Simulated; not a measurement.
## Structures of IrC₃: which is lowest?

Plane-wave DFT with scalar-relativistic PAW potentials, cutoff 420 eV, Γ-centred meshes chosen by cell and gap, Gaussian smearing with energies taken to zero width. Every cell was relaxed (cell and atoms) in a run of its own, within the symmetry of its start. Functional: PBE.

Relaxed structures (starts from databases or built by putting these elements on another compound's sites):
A. Pm-3n, 8 atoms in the computed cell, a = 4.094 Å; sites (symmetry × multiplicity) Ir m-3. × 2, C -4m.2 × 6; start: built
B. I4/mmm, 4 atoms in the computed cell, a = 3.513 Å, c = 5.669 Å; sites (symmetry × multiplicity) Ir 4/mmm × 2, C -4m2 × 4 + 4/mmm × 2; start: built
C. Pm-3m, 4 atoms in the computed cell, a = 3.945 Å; sites (symmetry × multiplicity) Ir m-3m × 1, C 4/mm.m × 3; start: built

**Question.** Rank them by energy. Could pressure change the order?

**Answer.**
```tsv
structure	group	E − E(lowest) (meV/atom)	V (Å³/atom)	gap on mesh (eV)
C	Pm-3m	0.0	15.35	0.00
A	Pm-3n	35	8.58	0.00
B	I4/mmm	308	8.74	0.00
```

C is lowest, 35 meV/atom under A. A is denser by 6.77 Å³/atom, so pressure favours it: ΔE/ΔV, with ΔE in eV and 1 eV/Å³ = 160.2 GPa, gives about 0.8 GPa for equal enthalpy if both cells were rigid, a rough figure since the two compress differently. Other structures may lie lower than all of these, and vibrations aren't counted.

Spin-orbit coupling is left out, which matters for the bands of heavy elements.

Timing: 3 timed runs behind this (PBE cell relaxation; inputs of 4 to 8 atoms) needed 9 s to 2.7 min of wall time each, on one thread of Intel Xeon 6975P-C (Granite Rapids). Launch command: `dft run input.yaml --threads 1 --pin off --max-ram 2560MiB --backend cpu --events-out ev --progress --plain --runs-dir out`. The hosts were shared, and the program was a development build.
